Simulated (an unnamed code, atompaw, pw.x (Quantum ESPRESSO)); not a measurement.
chlorine (Cl): does the PAW (atompaw) potential hold in the solid?

```
Element                 : chlorine
Generator               : atompaw 4.2.0.5
Type                    : PAW
Functional              : PBE
Relativity              : scalar-relativistic
Frozen core             : [Ne]
Valence charge          : 7
Reference configuration : 3s1.75 3p5.25
Partial waves           : 3s (bound): rc 1.40 bohr; 3s channel at 2.55 Ry: rc 1.40 bohr; 3p (bound): rc 1.40 bohr; 3p channel at 0.1 Ry: rc 1.15 bohr; 3d channel at 0.45 Ry: rc 1.40 bohr; 3d channel at 2.5 Ry: rc 1.40 bohr
Local potential         : troulliermartins scheme with l = 3 at 1 Ry, radius 1.25 bohr
Core correction         : smooth core density matched at 1.10 bohr
Augmentation charge     : besselshape compensation charge, radius 1.35 bohr; PAW radius 1.40 bohr; waves and projectors: custom polynom2 7 10 vanderbiltortho
```

Atomic tests: cutoffs needed: 18 Ry and 25 Ry (the cutoffs (Ry, on a coarse ladder) from which the occupation-weighted sum of valence levels, in a spherical-Bessel basis at the reference potential, stays within 10 and 1 mRy of its value at 400 Ry); ghost test: ghost state, extra bound levels that the all-electron valence spectrum of the same l lacks: s at -212.6 eV; a true bound ghost makes a file unfit for plane-wave use (spherical-Bessel basis up to 400 Ry, 20 bohr box); lowest eigenvalue of the overlap operator: 0.01 (s channel).

Crystal test: fcc Cl in pw.x 7.5, no spin, 13³ k-points, Fermi–Dirac smearing 0.01 Ry, cutoffs 40/400 Ry. The reference is all-electron LAPW (unnamed code) with the same functional, mesh and smearing; V0 and B0 come from Birch–Murnaghan fits to the pressures at five volumes. Errors are pseudo minus all-electron; Δ is the rms difference of the E(V) curves that follow from these fits, minima aligned, over ±6 % about the mean V0. Mesh and smearing are coarse, so the numbers serve the comparison and aren't converged zero-temperature values; the lattice is a test structure that the element need not adopt.

All-electron: a0 = 4.429 Å (V0 = 21.72 Å³/atom), B0 = 26.9 GPa.

How far does the potential miss the all-electron equation of state?

mean pressure error (GPa): -0.00; a0 (Å): 4.429; a0 error (%): -0.00; B0 error (%): +0.1; Δ (meV/atom): 0.0. Note: ghost state, extra bound levels that the all-electron valence spectrum of the same l lacks: s at -212.6 eV. A true bound ghost makes a file unfit for plane-wave use.

| V (Å³/atom) | P all-electron (GPa) | P pseudo (GPa) |
| --- | --- | --- |
| 20.679 | 1.52 | 1.52 |
| 21.223 | 0.66 | 0.66 |
| 21.767 | -0.06 | -0.06 |
| 22.311 | -0.67 | -0.68 |
| 22.855 | -1.19 | -1.19 |

At the middle volume, how do free energy and pressure move when the wave cutoff is lowered (ecutrho held at 400 Ry)?

```csv
cutoff (Ry),shift of F (meV/atom),shift of P (GPa)
18,+87.5,-3.41
24,+6.3,-0.25
32,+0.8,-0.00
```

Input at the middle volume:

```
&control
  calculation='scf', prefix='x', pseudo_dir='./', outdir='./tmp', tstress=.true., disk_io='low'
/
&system
  ibrav=0, nat=1, ntyp=1, ecutwfc=40, ecutrho=400, nbnd=11,
  occupations='smearing', smearing='fd', degauss=0.01
/
&electrons
  conv_thr=1e-09, mixing_beta=0.4, electron_maxstep=70
/
ATOMIC_SPECIES
Cl 1.0 Cl.UPF
CELL_PARAMETERS angstrom
  0.00000000 2.21610089 2.21610089
  2.21610089 0.00000000 2.21610089
  2.21610089 2.21610089 0.00000000
ATOMIC_POSITIONS crystal
Cl 0.0000 0.0000 0.0000
K_POINTS automatic
13 13 13 0 0 0
```

```bash
pw.x < Cl.scf.in > Cl.scf.out
```

Lines of the output:

```
Message from routine setup:
     using ibrav=0 with symmetry is DISCOURAGED, use correct ibrav instead
     lattice parameter (alat)  =       5.9225  a.u.
     unit-cell volume          =     146.8910 (a.u.)^3
     number of electrons       =         7.00
     number of Kohn-Sham states=           11
     kinetic-energy cutoff     =      40.0000  Ry
     charge density cutoff     =     400.0000  Ry
     scf convergence threshold =      1.0E-09
     Exchange-correlation= SLA PW PBX PBC
     number of k points=    84  Fermi-Dirac smearing, width (Ry)=  0.0100
     negative rho (up, down):  8.452E-03 0.000E+00
     iteration #  1     ecut=    40.00 Ry     beta= 0.40
     c_bands:  1 eigenvalues not converged
     c_bands:  1 eigenvalues not converged
     c_bands:  1 eigenvalues not converged
     c_bands:  1 eigenvalues not converged
     c_bands:  1 eigenvalues not converged
     negative rho (up, down):  8.691E-03 0.000E+00
     total energy              =     -79.27053025 Ry
     estimated scf accuracy    <       0.00017972 Ry
     iteration #  2     ecut=    40.00 Ry     beta= 0.40
     negative rho (up, down):  8.905E-03 0.000E+00
     total energy              =     -79.27053375 Ry
     estimated scf accuracy    <       0.00002367 Ry
     iteration #  3     ecut=    40.00 Ry     beta= 0.40
     negative rho (up, down):  9.053E-03 0.000E+00
     total energy              =     -79.27054140 Ry
     estimated scf accuracy    <       0.00000264 Ry
     iteration #  4     ecut=    40.00 Ry     beta= 0.40
     negative rho (up, down):  9.054E-03 0.000E+00
     total energy              =     -79.27054205 Ry
     estimated scf accuracy    <       0.00000002 Ry
     iteration #  5     ecut=    40.00 Ry     beta= 0.40
     c_bands:  2 eigenvalues not converged
     c_bands:  2 eigenvalues not converged
     c_bands:  4 eigenvalues not converged
     [... 2 repeated lines left out ...]
     negative rho (up, down):  9.059E-03 0.000E+00
     total energy              =     -79.27054275 Ry
     estimated scf accuracy    <       0.00000002 Ry
     iteration #  6     ecut=    40.00 Ry     beta= 0.40
     negative rho (up, down):  9.138E-03 0.000E+00
     total energy              =     -79.27054283 Ry
     estimated scf accuracy    <       0.00000002 Ry
     iteration #  7     ecut=    40.00 Ry     beta= 0.40
     negative rho (up, down):  9.115E-03 0.000E+00
     total energy              =     -79.27054282 Ry
     estimated scf accuracy    <          6.1E-09 Ry
     iteration #  8     ecut=    40.00 Ry     beta= 0.40
     negative rho (up, down):  9.113E-03 0.000E+00
     the Fermi energy is     2.8397 ev
!    total energy              =     -79.27054282 Ry
     estimated scf accuracy    <          3.1E-11 Ry
     smearing contrib. (-TS)   =      -0.00832208 Ry
     The total energy is F=E-TS. E is the sum of the following terms:
     one-electron contribution =       0.07315273 Ry
     hartree contribution      =       3.56555198 Ry
     xc contribution           =      -6.72101032 Ry
     ewald contribution        =     -26.82279093 Ry
     one-center paw contrib.   =     -49.35712422 Ry
     convergence has been achieved in   8 iterations
     negative rho (up, down):  9.113E-03 0.000E+00
          total   stress  (Ry/bohr**3)                   (kbar)     P=       -0.64
```

The run at the middle volume (84 k-points, 8 iterations) took about 8.3 s on one core of a shared host (Intel(R) Xeon(R) 6975P-C, 192 threads, 378 GiB, load 42).
